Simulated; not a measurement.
**Cr, dhcp: geometry optimisation**

Level of theory: DFT, LDA (PW92), plane waves (420 eV) with PAW, scalar-relativistic. The PAW files were generated under PBE, with cores re-solved for the functional.

k-point mesh 14×14×4, Fermi-Dirac smearing 0.1 eV, no spin polarisation. Cell and atoms relax.

Starting structure:

```
Cr
1.0
     2.56926    0.00000    0.00000
    -1.28463    2.22504    0.00000
     0.00000    0.00000    8.39120
Cr
4
Direct
  0.00000 0.00000 0.00000
  0.00000 0.00000 0.50000
  0.33333 0.66667 0.25000
  0.66667 0.33333 0.75000
```

The pressure at the start is -17.4 GPa. By how much does the volume change?

From 11.99 to 11.15 Å³ per atom, -7.0 %. The final cell has a = 2.449 Å, c = 8.589 Å (c/a = 3.507).

How much energy does the relaxation gain?

65.8 meV per atom.

Path of the relaxation (the plane waves are chosen anew near the end, which can shift the energy a little):

```
step  E − E(final) (meV/atom)  V (Å³/atom)  P (GPa)  max force (eV/Å)
   0                    65.78       11.993   -17.37             0.000
   1                    13.05       11.223    -2.00             0.000
   2                     7.23       11.084     1.43             0.000
   3                     1.31       11.097     1.26             0.000
   4                    -0.27       11.166    -0.26             0.000
   5                    -0.30       11.155    -0.01             0.000
   6                     0.00       11.155    -0.08             0.000
   7                     0.00       11.152     0.00             0.000
   8                     0.00       11.152     0.00             0.000
```

Spin polarisation is off here; a magnetic state may lie lower.

Run time: the run behind this (4 atoms in its input) took 38 s (wall time) on 2 threads of Intel Xeon Platinum 8375C (Ice Lake). The host was shared with other jobs. The program was a development build.
